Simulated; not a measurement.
# AlCo (Pm-3m): modes against biaxial strain in the (111) plane

Wanted: the shifts of the zone-centre modes of AlCo (Pm-3m) with strain.

Main program and level: unnamed code; DFT LDA, scalar-relativistic, plane waves, PAW; PAW set soft_1.

## (1) Starting point

The structure is cubic, space group Pm-3m (No. 221). The conventional cell has a = 2.819 Å, b = 2.819 Å, c = 2.819 Å, α = 90.00°, β = 90.00°, γ = 90.00°. Nearest to Al lie 8 Co at 2.44 Å. Nearest to Co lie 8 Al at 2.44 Å. Farther neighbours are not listed.

## (2) Relaxation

Harmonic phonons are second derivatives at a point where the forces vanish, and they are wanted at zero stress, so atoms and cell are relaxed first.

input.yaml

```yaml
crystal:
  lattice:
    - [2.81940321, 0.0, 0.0]
    - [0.0, 2.81940321, 0.0]
    - [0.0, 0.0, 2.81940321]
  atoms:
    - { symbol: Al, position: [0.0, 0.0, 0.0] }
    - { symbol: Co, position: [0.5, 0.5, 0.5] }
kpoints:
  mp_grid: { grid: [14, 14, 14] }
hamiltonian:
  xc: lda
  pseudopotentials: { kind: paw, paw: { folder: soft_1 }, xc_functional: pbe }
scf:
  occupations: { method: gaussian, width: 0.1 }
output:
  forces: true
  stress: true
  eigenvalues: true
  write_density: true
  write_potential: true
  elf: true
  volumetric_format: npy
relax:
  adjacent_minimum: "off"
  f_tol: 0.005
  max_steps: 80
  cell: { stress_tol: 0.05 }
```

Launch:

```bash
$ dft run input.yaml --threads 4 --pin off --max-ram 10240MiB --backend cpu --events-out ev --progress --plain --runs-dir out
```

Numbers of over 12 decimals in the logs are rounded to 6 here.

The log of the run:

```text
Engine: dft, x86_64-unknown-linux-gnu
Pseudopotentials: kind: paw
Pseudopotential: Al, paw, valence charge 3, recommended cutoff 420 eV (normal), soft_1/Al.paw
Pseudopotential: Co, paw, valence charge 17, recommended cutoff 420 eV (normal), soft_1/Co.paw
Functional definition: SPW92
  exchange = slater_x
  correlation = pw_c
Crystal: 2 atoms, lattice volume = 22.412 Å³
Basis set: ecut = 420 eV, 461 PW (Γ)
Bands: 14, of which v1, the nominal top of the filled ones, is band 10 counted from 1 (9 counted from 0)
Symmetry: 48 space group operations
Space group: Pm-3m (ITA 221), of the structure as read, at distance tolerance 2.8e-5 Å
k-points: 120 of 2744
Non-local potential: Al, projectors of the file, l = 0: 2, l = 1: 2, l = 2: 1
Non-local potential: Co, projectors of the file, l = 0: 3, l = 1: 2, l = 2: 3, l = 3: 1
PAW form: soft (Blöchl's): semilocal exchange-correlation on the pseudo side does not see the compensation charge
PAW frozen core: Al, regenerated for the run's functional, and the local potential with it (the file was generated under x = pbe(κ = 0.804, μ = 0.219515), c = pbe(β = 0.066725))
PAW frozen core: Co, regenerated for the run's functional, and the local potential with it (the file was generated under x = pbe(κ = 0.804, μ = 0.219515), c = pbe(β = 0.066725))
PAW one-centre angular grid: Al, 110 points (default); XC on 64 Gauss nodes
PAW one-centre angular grid: Co, 590 points (default); XC on 64 Gauss nodes
Initial density: superposition of atomic densities (chi_scale 0.1, normalization cell, long waves kept (reshape's long-wave potential 0.00 eV rms))
Initial wavefunctions: pseudopotential atomic-orbital guess
Functional: x = slater, c = lda
SCF iter   1: F=—  HF=-5577.255179 eV  |F-HF|=—  |Δ(HF+E_count)|=         —  Δρ=7.40e-2  dr2=1.09e0  ethr=3.10e-3  ⟨swp⟩=4.1  Hψ=7760  notcnv=0
preconditioner: auto → none  [metal: Δε(μ)=0.064 eV  Ē_g=8.739 eV  σ=0.100 eV  W_gap=0.34  n_scr=6 (ndim 8)  ℏωp=27.2 eV  f_vac=0.000  D(μ)=0.67/eV (n_scr^D=6)  sad-step TF]
SCF iter   2: F=—  HF=-5577.217112 eV  |F-HF|=—  |Δ(HF+E_count)|=   3.81e-2  Δρ=8.07e-2  dr2=1.30e0  ethr=3.10e-3  ⟨swp⟩=1.0  Hψ=2643  notcnv=0
SCF iter   3: F=—  HF=-5577.003585 eV  |F-HF|=—  |Δ(HF+E_count)|=   2.14e-1  Δρ=1.52e-2  dr2=4.54e-2  ethr=3.10e-3  ⟨swp⟩=2.5  Hψ=2603  notcnv=0
SCF iter   4: F=—  HF=-5576.994831 eV  |F-HF|=—  |Δ(HF+E_count)|=   8.75e-3  Δρ=4.02e-3  dr2=2.88e-3  ethr=2.27e-4  ⟨swp⟩=1.2  Hψ=2591  notcnv=0  defer=8
SCF iter   5: F=—  HF=-5576.994220 eV  |F-HF|=—  |Δ(HF+E_count)|=   6.11e-4  Δρ=3.02e-4  dr2=2.13e-5  ethr=1.44e-5  ⟨swp⟩=1.7  Hψ=2010  notcnv=0  defer=8
SCF iter   6: F=—  HF=-5576.994206 eV  |F-HF|=—  |Δ(HF+E_count)|=   1.40e-5  Δρ=2.06e-5  dr2=4.89e-8  ethr=5.00e-10  ⟨swp⟩=7.4  Hψ=12470  notcnv=0
SCF iter   7: F=-5576.994206 eV  HF=-5576.994206 eV  |F-HF|=2.57e-9  |Δ(HF+E_count)|=   4.98e-8  Δρ=4.10e-6  dr2=2.21e-9  ethr=2.44e-10  ⟨swp⟩=6.4  Hψ=8182  notcnv=0
SCF 1 converged in 7 iterations: F = -5576.994206 eV  dr2 = 2.21e-9
  greatest PAW one-centre occupation: 1.001 electrons in one spin orbital (limit 2), on the Co atom at site 1 (counted from 0), in its partial waves of l = 1
relax step   1: F+E_penalty+E_count = -5576.99420601 eV  Δ(F+E_penalty+E_count) = +0.000e0 eV  max|allowed force component| = 3.852e-29 eV/Å  Δτ_max = 0.0000 Å  P = -5.424 GPa  Ω = 22.412 Å³  (7 SCF iters, dr2 threshold 1.00e-7 eV, accepted)
Crystal: 2 atoms, lattice volume = 22.068 Å³
Basis set: ecut = 420 eV, 437 PW (Γ)
Initial density: handed on by an earlier stage of this run
Initial wavefunctions: those handed on with the density
iter 1 solved again at ethr=1.78e-6 eV; its pass at ethr=3.10e-3 eV (dr2=3.55e-4 eV) is discarded
SCF iter   1: F=—  HF=-5577.002970 eV  |F-HF|=—  |Δ(HF+E_count)|=         —  Δρ=1.43e-3  dr2=3.00e-4  ethr=1.78e-6  ⟨swp⟩=1.1  Hψ=9980  notcnv=0
preconditioner: auto → none  [metal: Δε(μ)=0.080 eV  Ē_g=8.612 eV  σ=0.100 eV  W_gap=0.40  n_scr=6 (ndim 8)  ℏωp=27.4 eV  f_vac=0.000  D(μ)=0.62/eV (n_scr^D=6)]
SCF iter   2: F=—  HF=-5577.002885 eV  |F-HF|=—  |Δ(HF+E_count)|=   8.55e-5  Δρ=3.52e-4  dr2=1.62e-5  ethr=1.50e-6  ⟨swp⟩=1.1  Hψ=1742  notcnv=0
SCF iter   3: F=—  HF=-5577.002865 eV  |F-HF|=—  |Δ(HF+E_count)|=   1.98e-5  Δρ=6.68e-5  dr2=5.44e-7  ethr=8.11e-8  ⟨swp⟩=2.3  Hψ=2377  notcnv=0
iter 4 did not close the SCF: its close was put off for the readings that it lacked (scf_convergence_deferred on its scf_iter line)
SCF iter   4: F=-5577.002865 eV  HF=-5577.002865 eV  |F-HF|=6.33e-8  |Δ(HF+E_count)|=   3.71e-7  Δρ=3.00e-5  dr2=1.08e-7  ethr=2.72e-9  ⟨swp⟩=2.0  Hψ=2807  notcnv=0
iter 5 did not close the SCF: its close was put off for the readings that it lacked (scf_convergence_deferred on its scf_iter line)
SCF iter   5: F=-5577.002865 eV  HF=-5577.002865 eV  |F-HF|=6.37e-12  |Δ(HF+E_count)|=   7.29e-9  Δρ=5.78e-7  dr2=3.28e-11  ethr=5.39e-10  ⟨swp⟩=1.3  Hψ=1833  notcnv=0
SCF iter   6: F=-5577.002865 eV  HF=-5577.002865 eV  |F-HF|=2.73e-12  |Δ(HF+E_count)|=  9.09e-13  Δρ=8.90e-8  dr2=7.08e-13  ethr=1.00e-12  ⟨swp⟩=3.8  Hψ=7762  notcnv=0
SCF 2 converged in 6 iterations: F = -5577.002865 eV  dr2 = 7.08e-13
relax step   2: F+E_penalty+E_count = -5577.00286466 eV  Δ(F+E_penalty+E_count) = -8.659e-3 eV  max|allowed force component| = 2.482e-30 eV/Å  Δτ_max = 0.0000 Å  P = -2.468 GPa  Ω = 22.068 Å³  energy of the carried Pulay correction = +1.437e-4 eV  (6 SCF iters, dr2 threshold 2.00e-7 eV, accepted)
Crystal: 2 atoms, lattice volume = 21.788 Å³
iter 1 solved again at ethr=1.01e-6 eV; its pass at ethr=3.10e-3 eV (dr2=2.02e-4 eV) is discarded
SCF iter   1: F=—  HF=-5577.005130 eV  |F-HF|=—  |Δ(HF+E_count)|=         —  Δρ=1.18e-3  dr2=2.04e-4  ethr=1.01e-6  ⟨swp⟩=2.0  Hψ=9963  notcnv=0
preconditioner: auto → none  [metal: Δε(μ)=0.082 eV  Ē_g=8.710 eV  σ=0.100 eV  W_gap=0.41  n_scr=6 (ndim 8)  ℏωp=27.6 eV  f_vac=0.000  D(μ)=0.60/eV (n_scr^D=0)]
SCF iter   2: F=—  HF=-5577.005072 eV  |F-HF|=—  |Δ(HF+E_count)|=   5.86e-5  Δρ=2.96e-4  dr2=1.14e-5  ethr=1.01e-6  ⟨swp⟩=1.1  Hψ=1735  notcnv=0
SCF iter   3: F=—  HF=-5577.005057 eV  |F-HF|=—  |Δ(HF+E_count)|=   1.47e-5  Δρ=5.46e-5  dr2=3.57e-7  ethr=5.70e-8  ⟨swp⟩=2.3  Hψ=2360  notcnv=0
iter 4 did not close the SCF: its close was put off for the readings that it lacked (scf_convergence_deferred on its scf_iter line)
SCF iter   4: F=-5577.005057 eV  HF=-5577.005057 eV  |F-HF|=4.41e-8  |Δ(HF+E_count)|=   2.23e-7  Δρ=2.51e-5  dr2=7.44e-8  ethr=1.78e-9  ⟨swp⟩=2.0  Hψ=2853  notcnv=0
iter 5 did not close the SCF: its close was put off for the readings that it lacked (scf_convergence_deferred on its scf_iter line)
SCF iter   5: F=-5577.005057 eV  HF=-5577.005057 eV  |F-HF|=9.09e-12  |Δ(HF+E_count)|=   5.31e-9  Δρ=3.28e-7  dr2=9.39e-12  ethr=3.72e-10  ⟨swp⟩=1.4  Hψ=1885  notcnv=0
SCF iter   6: F=-5577.005057 eV  HF=-5577.005057 eV  |F-HF|=9.09e-13  |Δ(HF+E_count)|=  6.37e-12  Δρ=5.41e-8  dr2=2.56e-13  ethr=1.00e-12  ⟨swp⟩=4.0  Hψ=7420  notcnv=0
SCF 3 converged in 6 iterations: F = -5577.005057 eV  dr2 = 2.56e-13
  greatest PAW one-centre occupation: 1.002 electrons in one spin orbital (limit 2), on the Co atom at site 1 (counted from 0), in its partial waves of l = 1
relax step   3: F+E_penalty+E_count = -5577.00505673 eV  Δ(F+E_penalty+E_count) = -2.192e-3 eV  max|allowed force component| = 4.667e-30 eV/Å  Δτ_max = 0.0000 Å  P = +0.118 GPa  Ω = 21.788 Å³  energy of the carried Pulay correction = +2.619e-4 eV  (6 SCF iters, dr2 threshold 2.00e-7 eV, accepted)
[...]
relax step   4: F+E_penalty+E_count = -5577.00505590 eV  Δ(F+E_penalty+E_count) = +8.346e-7 eV  max|allowed force component| = 2.087e-30 eV/Å  Δτ_max = 0.0000 Å  P = -0.002 GPa  Ω = 21.801 Å³  energy of the carried Pulay correction = +2.566e-4 eV  (6 SCF iters, accepted)
Initial wavefunctions: pseudopotential atomic-orbital guess (no wavefunctions were taken with the density)
iter 1 solved again at ethr=1.80e-8 eV; its pass at ethr=3.10e-3 eV (dr2=3.59e-6 eV) is discarded
SCF iter   1: F=—  HF=-5577.004829 eV  |F-HF|=—  |Δ(HF+E_count)|=         —  Δρ=3.56e-5  dr2=3.60e-8  ethr=1.80e-8  ⟨swp⟩=3.0  Hψ=12702  notcnv=0
SCF iter   2: F=—  HF=-5577.004830 eV  |F-HF|=—  |Δ(HF+E_count)|=   1.35e-6  Δρ=1.62e-5  dr2=6.28e-9  ethr=1.80e-10  ⟨swp⟩=2.3  Hψ=2653  notcnv=0
SCF iter   3: F=—  HF=-5577.004830 eV  |F-HF|=—  |Δ(HF+E_count)|=   8.83e-9  Δρ=3.16e-6  dr2=6.01e-10  ethr=3.14e-11  ⟨swp⟩=1.0  Hψ=1680  notcnv=0
iter 4 did not close the SCF: its close was put off for the readings that it lacked (scf_convergence_deferred on its scf_iter line)
SCF iter   4: F=-5577.004830 eV  HF=-5577.004830 eV  |F-HF|=5.46e-12  |Δ(HF+E_count)|=  1.12e-10  Δρ=2.31e-7  dr2=6.86e-12  ethr=3.01e-12  ⟨swp⟩=2.0  Hψ=2261  notcnv=0
iter 5 did not close the SCF: its close was put off for the readings that it lacked (scf_convergence_deferred on its scf_iter line)
SCF iter   5: F=-5577.004830 eV  HF=-5577.004830 eV  |F-HF|=1.82e-12  |Δ(HF+E_count)|=  1.82e-12  Δρ=6.12e-9  dr2=1.98e-15  ethr=1.00e-12  ⟨swp⟩=1.0  Hψ=1680  notcnv=0
iter 6 did not close the SCF: its close was put off for the readings that it lacked (scf_convergence_deferred on its scf_iter line)
SCF iter   6: F=-5577.004830 eV  HF=-5577.004830 eV  |F-HF|=0.00e0  |Δ(HF+E_count)|=  9.09e-13  Δρ=7.38e-10  dr2=1.03e-16  ethr=1.00e-12  ⟨swp⟩=1.0  Hψ=1680  notcnv=0
iter 7 did not close the SCF: its close was put off for the readings that it lacked (scf_convergence_deferred on its scf_iter line)
SCF iter   7: F=-5577.004830 eV  HF=-5577.004830 eV  |F-HF|=9.09e-13  |Δ(HF+E_count)|=    0.00e0  Δρ=4.81e-10  dr2=3.19e-17  ethr=1.00e-12  ⟨swp⟩=1.0  Hψ=1680  notcnv=0
SCF iter   8: F=-5577.004830 eV  HF=-5577.004830 eV  |F-HF|=1.82e-12  |Δ(HF+E_count)|=  9.09e-13  Δρ=1.46e-10  dr2=2.87e-18  ethr=1.00e-12  ⟨swp⟩=1.4  Hψ=4088  notcnv=0
SCF 5 converged in 8 iterations: F = -5577.004830 eV  dr2 = 2.87e-18
relax step   5: F+E_penalty+E_count = -5577.00482989 eV  Δ(F+E_penalty+E_count) = +2.260e-4 eV  max|allowed force component| = 1.113e-29 eV/Å  Δτ_max = 0.0000 Å  P = -0.015 GPa  Ω = 21.801 Å³  stress off target by 1.51e-2 GPa  SCF on the basis re-selected at this cell (its energy is not comparable with the rows above)  (8 SCF iters)
basis re-selected at this cell: Δ(F+E_penalty+E_count) = +2.260e-4 eV, ΔP = -0.013 GPa vs the last step (what re-selecting the basis moved, of the pressure what is left beyond the Pulay correction that the steps carried, after the strain that the cell walked since its last selection, with what the two solves' SCF thresholds leave and, on support functions, any second-order correction that the steps lacked; it is no m [...]
SCF converged after 8 iterations
Free energy (F): -5577.004830 eV
Harris-Foulkes:  -5577.004830 eV  (|F-HF|=1.82e-12)
Internal energy: -5577.001838 eV  (E = F + TS)
E sigma→0 (E₀):  -5577.003334 eV
Entropy (-TS):   -0.002992 eV (-1.496 meV/atom)
Fermi energy:    15.200696 eV
--- Per-component energies (eV) ---
  E_band       = -268.548143
  E_kinetic    = 324.806637
  E_local      = -3423.717579  (includes V_loc(G=0)·N_el)
  E_nonlocal   = 453.783121
  E_hartree    = 1549.069762
  E_xc         = -132.470001
  E_vxc        = -152.299938  (∫ρ·V_xc dr)
  E_paw        = -1958.991086  (= ΣΔE_a)
  E_vpaw       = -569.259873  (= ΣTr[D̂ρ^β])
  E_aug_tail   = -0.000035  (compensation charges beyond the density's cutoff)
  E_ewald      = -2389.956624
  E_core_change = 0.473968  (= ΣΔE_core)
  E_smearing   = -0.002992  (= −TS)
  E_closure    = 0.000000  (closes the sum)
  Σ components = -5577.004830   (vs F -5577.004830, Δ=0.00e0)
--- Forces (eV/Å), atoms counted from 1 ---
  atom   1  Al     0.00000000     0.00000000     0.00000000
  atom   2  Co     0.00000000     0.00000000     0.00000000
  max |Σ_I F_I| component: 2.30e-29 eV/Å
--- Stress (GPa, compression-positive) ---
       -0.015065       0.000000      -0.000000
        0.000000      -0.015065       0.000000
       -0.000000      -0.000000      -0.015065
  P = ⅓ Tr σ = -0.0151 GPa (-0.151 kbar)
--- Band table (eV; the first three rows and the last of 120) ---
  k-point 0: bands = [... 6 lower, 11.9116, 14.3150, 14.3150, 14.3150, 21.4217, 21.4217, 21.4217, 24.2158]
  k-point 1: bands = [... 6 lower, 11.9407, 14.2575, 14.2575, 14.3212, 20.4775, 21.5627, 21.5627, 24.1954]
  k-point 2: bands = [... 6 lower, 12.0233, 14.1040, 14.1040, 14.3387, 18.9048, 21.9677, 21.9677, 24.1357]
  k-point 119: bands = [... 6 lower, 10.9860, 14.9474, 14.9474, 17.5805, 17.5805, 17.5805, 19.7673, 20.9349]
--- Relaxed structure (4 steps of the walk, 4 accepted, 1 SCFs on fresh bases) ---
  F+E_penalty+E_count = -5577.00482989 eV   max|allowed force component| = 1.113e-29 eV/Å   (the final SCF, on the basis selected at the relaxed cell)
  cell:  # Å, volume = 21.8008 Å³
    - [2.793558, 0, 0]
    - [0, 2.793558, 0]
    - [0, 0, 2.793558]
  atoms:
    - { symbol: Al, position: [0, 0, 0] }
    - { symbol: Co, position: [0.5, 0.5, 0.5] }
```

Run time: 10 s. Hardware: 4 threads of AMD EPYC (Zen 3), shared host; peak memory 0.37 GiB; 26 s of CPU time.

This run has no spin polarisation, although Co can carry a moment.

Step by step:

```
step  energy less that of the first step (eV)  largest force component (eV/Å)  pressure (GPa)  volume (Å³)
   1                                   0.0000                          0.0000           -5.42        22.41
   2                                  -0.0087                          0.0000           -2.47        22.07
   3                                  -0.0109                          0.0000            0.12        21.79
   4                                  -0.0108                          0.0000            0.00        21.80
  5*                                  -0.0106                          0.0000           -0.02        21.80
```

Relaxation steps marked * repeat the geometry before them on a plane-wave basis chosen anew for their cell, so energy and pressure can jump there.

The run keeps the 48 symmetry operations that it works with, so distortions that break them were not tested.

```
conventional cell, symmetrised  before  after  change
                         a (Å)   2.819  2.794  -0.9 %
                         b (Å)   2.819  2.794  -0.9 %
                         c (Å)   2.819  2.794  -0.9 %
              volume (Å³/atom)   11.21  10.90  -2.7 %
```

The relaxed structure:

```
Al Co
1.0
     2.79356    0.00000    0.00000
     0.00000    2.79356    0.00000
     0.00000    0.00000    2.79356
Al Co
1 1
Cartesian
  0.0000 0.0000 0.0000
  1.3968 1.3968 1.3968
```

Numbers from this step:

```
pressure          : -0.01506 GPa
volume per atom   : 10.90 Å³
gap on the k-mesh : 0 eV
```

ELF in the ac plane at fractional y = 0.500, with atoms of Co within 0.2 Å of it. It is the smooth field of the valence electrons, not physical close to the nuclei.

Ten even steps from '_' (0.16) to '@' (0.81):
```
++======--::::::::::--======
======::..__________..::====
====::..______________..::==
==--..____..........____..--
==::____..--==++==--..____::
--::____..==##%%##==..____::
--::____..++%%@@%%++..____::
--::____..==##%%##==..____::
==::____..--==++==--..____::
==--..____..........____..--
====::..______________..::==
======::..__________..::====
++======--::::::::::--======
++++========------========++
```
Columns run along a (2.8 Å), rows up along c (2.8 Å). Atoms in or near the plane, at fractional coordinates: Co at (0.50, 0.50).

Electrostatic potential energy in the ac plane at fractional y = 0.500, with atoms of Co within 0.2 Å of it. With pseudopotentials it is smooth inside the atoms' cores, unlike the true potential.

Ten even steps from '0' (-32 eV) to '9' (16 eV):
```
99999999999999
99999988899999
99998654568999
99986310136899
99963000003699
99851001001589
99840011100489
99851001001589
99963000003699
99986310136899
99998654568999
99999988899999
99999999999999
99999999999999
```
Columns run along a (2.8 Å; values clipped at the 3rd and 97th percentile), rows up along c (2.8 Å). Atoms in or near the plane, at fractional coordinates: Co at (0.50, 0.50).

Valence density in the ac plane at fractional y = 0.500, with atoms of Co within 0.2 Å of it. It is the smooth field of the valence electrons, not physical close to the nuclei.

Ten steps, logarithmic in the rise over the least value, from '_' (0 e/Å³) to '@' (53 e/Å³):
```
____________________________
____________________________
__________..........________
________..::--==--::..______
______..::==**##**==::..____
______..--**%%@@%%**--..____
______..==##@@@@@@##==..____
______..--**%%@@%%**--..____
______..::==**##**==::..____
________..::--==--::..______
__________..........________
____________________________
____________________________
____________________________
```
Columns run along a (2.8 Å), rows up along c (2.8 Å). Atoms in or near the plane, at fractional coordinates: Co at (0.50, 0.50).

In this step the volume went from 11.21 to 10.90 Å³/atom.

## (3) Tight relaxation

Phonons need small forces and stress, so the relaxation is finished with tight tolerances on 16×16×16 k points.

input.yaml

```yaml
crystal:
  lattice:
    - [2.7935581775, 0.0, 0.0]
    - [0.0, 2.7935581775, 0.0]
    - [0.0, 0.0, 2.7935581775]
  atoms:
    - { symbol: Al, position: [0.0, 0.0, 0.0] }
    - { symbol: Co, position: [0.5, 0.5, 0.5] }
kpoints:
  mp_grid: { grid: [16, 16, 16] }
hamiltonian:
  xc: lda
  pseudopotentials: { kind: paw, paw: { folder: soft_1 }, xc_functional: pbe }
scf:
  occupations: { method: methfessel_paxton, width: 0.2 }
output:
  forces: true
  stress: true
  eigenvalues: true
relax:
  adjacent_minimum: "off"
  f_tol: 0.001
  max_steps: 60
  cell: { stress_tol: 0.01 }
```

The log of the run:

```text
[...]
Crystal: 2 atoms, lattice volume = 21.801 Å³
Basis set: ecut = 420 eV, 437 PW (Γ)
Bands: 14, of which v1, the nominal top of the filled ones, is band 10 counted from 1 (9 counted from 0)
Symmetry: 48 space group operations
[...]
k-points: 165 of 4096
[...]
k-point 164: bands = [... 6 lower, 10.9884, 14.9497, 14.9497, 17.5848, 17.5848, 17.5848, 19.7739, 20.9398]
--- Relaxed structure (3 steps of the walk, 3 accepted, 1 SCFs on fresh bases) ---
[...]
cell:  # Å, volume = 21.7956 Å³
    - [2.793334, 0.0, 0.0]
    - [0, 2.793334, 0]
    - [0.0, 0, 2.793334]
  atoms:
    - { symbol: Al, position: [0, 0, 0] }
    - { symbol: Co, position: [0.5, 0.5, 0.5] }
[key lines of the parts left out:]
SCF converged after 5 iterations
Free energy (F): -5577.001083 eV
Fermi energy:    15.207320 eV
P = ⅓ Tr σ = 0.0003 GPa (0.003 kbar)
```

Run time: 14 s. Hardware: 4 threads; peak memory 0.38 GiB; 26 s of CPU time.

Little changed from the start: no atom moved by 0.005 Å and no cell edge by 0.1 %.

This step gave:

| Quantity | Value |
| --- | --- |
| pressure | 3.14e-4 GPa |

The forces vanish by symmetry and the pressure is 0.000 GPa, within the tolerances set. The cell now holds 10.90 Å³/atom.

(Continued in part 2 of 3.)

[Logs are printed without paths, hosts, clocks, repeated set-up lines and the standing remarks that a program may print on its own settings, such as how far it seeks lower states.]

[Hosts, paths, dates, database ids (printed as entryN), source tags and the programs' standing remarks are cut or masked in the printed files.]
